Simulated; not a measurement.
**Notes on Sr₃Li₄MoAs₃**

```yaml
crystal:
  lattice:
    - [0.07995, 4.68029, -0.01713]
    - [-0.02845, -0.02633, 7.17114]
    - [7.57468, 2.48307, -3.62418]
  atoms:
    - { symbol: Sr, position: [0.48466, 0.03310, 0.02908] }
    - { symbol: As, position: [0.97484, 0.30115, 0.00925] }
    - { symbol: As, position: [0.99996, 0.70983, 0.00392] }
    - { symbol: Mo, position: [0.25284, 0.24727, 0.46080] }
    - { symbol: As, position: [0.75679, 0.77195, 0.55175] }
    - { symbol: Sr, position: [0.29926, 0.61699, 0.27132] }
    - { symbol: Sr, position: [0.59936, 0.39888, 0.72723] }
    - { symbol: Li, position: [0.78346, 0.32600, 0.38957] }
    - { symbol: Li, position: [0.19277, 0.99586, 0.61750] }
    - { symbol: Li, position: [0.81567, 0.00670, 0.34495] }
    - { symbol: Li, position: [0.22522, 0.58138, 0.60439] }
```

Level: PBE, no spin polarisation; 420 eV; 4×3×3 (shifted by 0.5, 0, 0.5 steps) mesh; methfessel-paxton occupations (width 0.0135 eV); the program, fixed geometry.

Problem. Describe some of the short contacts.

Solution. Li–Li at 2.15 Å: least valence density 0.10 e/Å³ and ELF 0.14 there. Mo–Li at 2.17 Å: least valence density 0.23 e/Å³ and ELF 0.07 there. Sr–Li at 2.64 Å: least valence density 0.10 e/Å³ and ELF 0.08 there. These are pseudo-fields; inside the PAW spheres they differ from the all-electron ones.

Problem. Which atom feels the largest force, and which way?

Solution. The largest is on Li11: 2.69 eV/Å, components (1.56, -0.11, 2.19). It makes 170° with the line to a nearest neighbour, Mo4 at 2.17 Å, pointing away from it.

Problem. Is it stable against the elements?

Solution. 0.05 eV an atom against the elements' usual phases (free molecules for gases, crystals otherwise, with no correction for O₂ or N₂), too near zero to call. Relaxing would lower it.

Problem. Metal or insulator?

Solution. It is a metal, with about 13 states/eV a cell as the mean within 0.25 eV of the Fermi level, mostly Mo d (67 %) and As p (19 %).

Problem. Is the cell too large or too small?

Solution. The pressure is 2.2 GPa (compression positive), so with the atoms held at these fractions the cell would first expand; the forces are large, so a full relaxation may end otherwise. The principal stresses 0.2, 1.5, 5.0 GPa differ, so its shape would change too.

Origin: a cell with a point defect, so it need not be a known compound. Caveats: many states at the Fermi level without spin polarisation, so a magnetic state may lie lower; the k mesh is coarse if the cell is a metal; atoms or cell far from equilibrium.

Timing: the run behind this (11 atoms in its input) took 41 s (wall time) on 2 threads (processor not recorded). The program was a development build.
